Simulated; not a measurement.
**Polymorphs of Lu2SiF2**

Method: DFT PBE, scalar-relativistic, plane waves, PAW. Settings: cutoff 420 eV, Γ-centred meshes spaced at most about 0.3 Å⁻¹, and about 0.25 Å⁻¹ or finer for metals (2π included), Gaussian smearing. No spin polarisation.

The zero of energy is the elements' standard structures at the same level (F₂ as a molecule); no fitted shifts are applied.

All energies are static (0 K, no zero-point motion). The comparison covers the computed candidates alone. Kohn–Sham gaps at this level usually fall short of measured ones.

Invented guesses were relaxed alike, and ends that match in structure were merged. ΔE counts from the first row. Coordination counts F atoms around Lu and Si (those within 1.25 times the shortest such distance or 1.15 times the sum of covalent radii, 1.27 where that leaves under three; a plus sign parts nearer from farther groups; the shortest distance is added where it exceeds 1.18 times the sum of covalent radii). The ends were matched against large subsets of the Crystallography Open Database and the Materials Project, so a missing match doesn't prove that a structure is unreported.

```csv
#,reached from,type and space group,atoms,Å³/atom,coordination,ΔE (meV/atom),gap on mesh (eV),in databases
1,EuCd2P2 type (P-3m1),P-3m1 (No. 164),5,18.0,"Lu 1+3, Si 6 from 3.5 Å",0,0.26,no match
2,LaFe2Si2 type (I4/mmm),I4/mmm (No. 139),5,17.2,"Lu 4, Si 2+8 from 2.9 Å",459,0.00,no match
3,Sr2ZnSb2 type (P-6m2),P-6m2 (No. 187),5,20.5,"Lu 6, Si 3 from 2.4 Å",1191,0.00,no match
4,random cell,P6/mmm (No. 191),5,22.2,"Lu 6 from 3.6 Å, Si 6 from 2.2 Å",1728,0.00,no match
```

The lowest: Space group P-3m1 (No. 164), trigonal, a = 4.032 Å, c = 6.398 Å. Lu has 1 F at 2.28 Å, 3 F at 2.55 Å and 3 Si at 2.79 Å; Si has 6 Lu at 2.79 Å; F has 1 Lu at 2.28 Å, 3 Lu at 2.55 Å and 3 F at 2.64 Å. Its energy over the elements is −2.280 eV/atom. A negative formation energy is needed for stability but isn't enough: competing phases decide. An observed structure of this formula, if there is one, may be missing.

```yaml
crystal:
  lattice:
    - [4.03172, 0.00000, 0.00000]
    - [-2.01586, 3.49157, 0.00000]
    - [0.00000, 0.00000, 6.39784]
  atoms:
    - { symbol: Lu, position: [0.66667, 0.33333, 0.24033] }
    - { symbol: Lu, position: [0.33333, 0.66667, 0.75967] }
    - { symbol: Si, position: [0.00000, 0.00000, 0.00000] }
    - { symbol: F, position: [0.66667, 0.33333, 0.59678] }
    - { symbol: F, position: [0.33333, 0.66667, 0.40322] }
```

The second: Space group I4/mmm (No. 139), tetragonal, a = 4.555 Å, c = 8.302 Å. Lu has 4 F at 2.41 Å and 4 Si at 3.08 Å; Si is surrounded by 2 F at 2.85 Å and 8 Lu at 3.08 Å; F has 4 Lu at 2.41 Å, 1 F at 2.59 Å and 1 Si at 2.85 Å. The shortest distance is 2.28 Å (Lu–F) in the first and 2.41 Å (Lu–F) in the second. Cells relaxed within their symmetry can be saddle points. Some structure types and database cells were kept out of the candidates from the start, so a known form may be missing.
